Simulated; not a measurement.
# Relaxing an invented ScB₂P₃ structure

Method: DFT PBE, scalar-relativistic, plane waves, PAW. Cutoff 420 eV, Gaussian smearing, Γ-centred meshes. Cell and atoms relax first on a coarse mesh, the cell is then made exact in the group found at 0.06 to 0.08 Å, and last on a converged mesh; the steps can't lower the symmetry of their start. No spin polarisation.

This trial cell of ScB₂P₃ was written down by chemical analogy (Cmc2_1, No. 36). Its size is a guess.

```yaml
crystal:
  lattice:
    - [5.40000, -3.10000, 0.00000]
    - [5.40000, 3.10000, 0.00000]
    - [0.00000, 0.00000, 5.35000]
  atoms:
    - { symbol: Sc, position: [0.16000, 0.84000, 0.50000] }
    - { symbol: Sc, position: [0.84000, 0.16000, 0.00000] }
    - { symbol: B, position: [0.50500, 0.83500, 0.00000] }
    - { symbol: B, position: [0.16500, 0.49500, 0.00000] }
    - { symbol: B, position: [0.83500, 0.50500, 0.50000] }
    - { symbol: B, position: [0.49500, 0.16500, 0.50000] }
    - { symbol: P, position: [0.88000, 0.12000, 0.44000] }
    - { symbol: P, position: [0.47500, 0.83500, 0.38500] }
    - { symbol: P, position: [0.16500, 0.52500, 0.38500] }
    - { symbol: P, position: [0.12000, 0.88000, 0.94000] }
    - { symbol: P, position: [0.83500, 0.47500, 0.88500] }
    - { symbol: P, position: [0.52500, 0.16500, 0.88500] }
```

Formation energies are uncorrected and refer to the elements' standard structures at the same level. The references include black phosphorus.

Q: Where does the relaxation end?

A: The symmetry stays Cmc2_1 (No. 36). The volume per atom grows by 0.5 %, from 14.9 to 15.0 Å³. The shortest distance goes from 1.77 Å (Sc–P) to 1.97 Å (B–P). Conventional cell: a = 10.852 Å, b = 6.200 Å, c = 5.352 Å. Sc is surrounded by 4 P at 2.53–2.63 Å, 1 P at 2.79 Å and 2 B at 2.87 Å; around B lie 3 P at 1.97–1.98 Å, 1 P at 2.10 Å and 1 Sc at 2.87 Å; P on a site of symmetry m is surrounded by 2 B at 2.10 Å, 2 Sc at 2.60–2.63 Å and 1 Sc at 2.79 Å; P on a site of symmetry 1 is surrounded by 3 B at 1.97–1.98 Å and 1 Sc at 2.53 Å.

```xyz
12
Lattice="5.4258 -3.1000 0.0000 5.4258 3.1000 0.0000 0.0000 0.0000 5.3521" Properties=species:S:1:pos:R:3 pbc="T T T"
Sc    5.4258    1.9541    2.1495
Sc    5.4258   -1.9541    4.8255
B     7.3251    0.9934    0.2186
B     3.5265    0.9934    0.2186
B     7.3251   -0.9934    2.8947
B     3.5265   -0.9934    2.8947
P     5.4258   -1.6128    2.2470
P     7.6711    0.7980    2.1592
P     3.1805    0.7980    2.1592
P     5.4258    1.6128    4.9230
P     7.6711   -0.7980    4.8353
P     3.1805   -0.7980    4.8353
```

Q: How does it come out in energy, and is it a metal?

A:

* Energy over the elements: −0.40 eV/atom
* Gap on the 6×6×6 mesh of the 12-atom cell: 0.05 eV by band count, less than the smearing, so the run treats it as a metal

The last run used Gaussian smearing of 0.10 eV. The reference form of P is held partly by dispersion forces, which this level lacks. A later test with randomly moved atoms came back to the same energy, though modes that don't fit the test's cell weren't probed. Another cell of the same search, in P3m1, lies 71 meV/atom lower, so this cell isn't the stable form at this level. Small gaps are read on the mesh alone, and bands can cross between its points.

Wall time of the runs, where recorded: PBE single point (12 atoms), 32 s; PBE cell relaxation (3 runs, 6 to 12 atoms), 30 s to 2.2 min each. They ran on one thread of Intel Xeon 6975P-C (Granite Rapids). Launch command: `dft run input.yaml --threads 1 --pin off --max-ram 2560MiB --backend cpu --events-out ev --progress --plain --runs-dir out`. The times give a sense of scale, and aren't a controlled comparison. The hosts were shared with other jobs. The program was a development build.
